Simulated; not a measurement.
# FeP2 in the CdI2-type structure

The computed numbers are results of PBE, scalar-relativistic (collinear spin) in a plane-wave PAW code at 420 eV, 12×12×8 k-mesh, Gaussian smearing of 0.05 eV. The datasets are the program's generated set soft_2.

```
Fe P
1.0
     3.00829    0.00000    0.00000
    -1.50415    2.60526    0.00000
     0.00000    0.00000    4.79046
Fe P
1 2
Direct
  0.00000 0.00000 0.00000
  0.33333 0.66667 0.31767
  0.66667 0.33333 0.68233
```

This is a trial structure made by placing the elements on a prototype's sites, so it needn't be the stable form.

The geometry is fixed. Moments are started on Fe in several ways. q is the propagation vector of an order in a doubled cell, in units of this cell's reciprocal vectors; doubled cells take an equivalent mesh or are counted from a ferromagnetic run in the same cell, unless said otherwise. Energies count from the first row, the state in which the cell was relaxed.

The starts:
- ferromagnetic
- no spin polarisation
- antiparallel, q = (0, 0, 1/2)
- antiparallel, q = (0, 1/2, 0)
- antiparallel, q = (0, 1/2, 1/2)
- small parallel moments

Q: Which start ends lowest, and how far above it lies the solution without spin polarisation?

A: Lowest, alike within 0.5 meV/atom: ferromagnetic; antiparallel, q = (0, 1/2, 0) (which ended parallel); small parallel moments (which grew into the full parallel moments). Without spin polarisation the energy is 36 meV/atom higher.

```tsv
start	largest typed moment (μB)	ΔE (meV/atom)	gap on the mesh (eV)	P (GPa)	final spin moments (μB)
ferromagnetic	2.50	0.0	metal	0.0	Fe 1.26
no spin polarisation	0.00	35.7	metal	-2.9	none
antiparallel, q = (0, 0, 1/2)	2.50	8.3	metal	0.0	Fe 1.21, -1.21
antiparallel, q = (0, 1/2, 0)	2.50	0.0	metal	0.0	Fe 1.26
antiparallel, q = (0, 1/2, 1/2)	2.50	29.2	metal	-1.7	Fe 0.71, -0.71
small parallel moments	0.50	0.0	metal	0.0	Fe 1.26
```

These starts lost their opposed signs and ended with parallel moments: antiparallel, q = (0, 1/2, 0).

The program noted a lower state or an instability beside: antiparallel, q = (0, 0, 1/2); antiparallel, q = (0, 1/2, 1/2). The lower rows of the table may be what it saw.

The atoms aren't at rest in: no spin polarisation (forces up to 0.21 eV/Å); antiparallel, q = (0, 1/2, 1/2) (forces up to 0.21 eV/Å), so relaxing would lower these rows.

The cell was relaxed in the state of the first row, and its shape doesn't suit: antiparallel, q = (0, 1/2, 1/2) (uneven stress of 1.3 GPa).

Without spin polarisation the pressure is 2.9 GPa lower than in the lowest state, so the magnetic solution wants the larger cell.

Without a U such compounds often come out with 3d moments too small and a gap closed that the real crystal has.

Only orders that fit these small cells were tried, so the real crystal's order may be another.

Site moments are of spin, integrated over atomic spheres.

The state of the open shells isn't shown to be the lowest.

Timing: 7 of the runs behind this (inputs of 3 to 6 atoms) took 2 s to 3.7 min of wall time each (median 28 s), on 2 threads of Arm Neoverse V2. Among them: PBE single point (5 runs, 3 to 6 atoms), 2 s to 3.7 min each; PBE cell relaxation (3 atoms), 64 s. Launch command: `dft run input.yaml --threads 2 --pin off --max-ram 2662MiB --backend cpu --events-out ev --progress --plain --runs-dir out`. The times give a sense of scale, and aren't a controlled comparison. The hosts were shared, so the times are rough. The program was a development build.
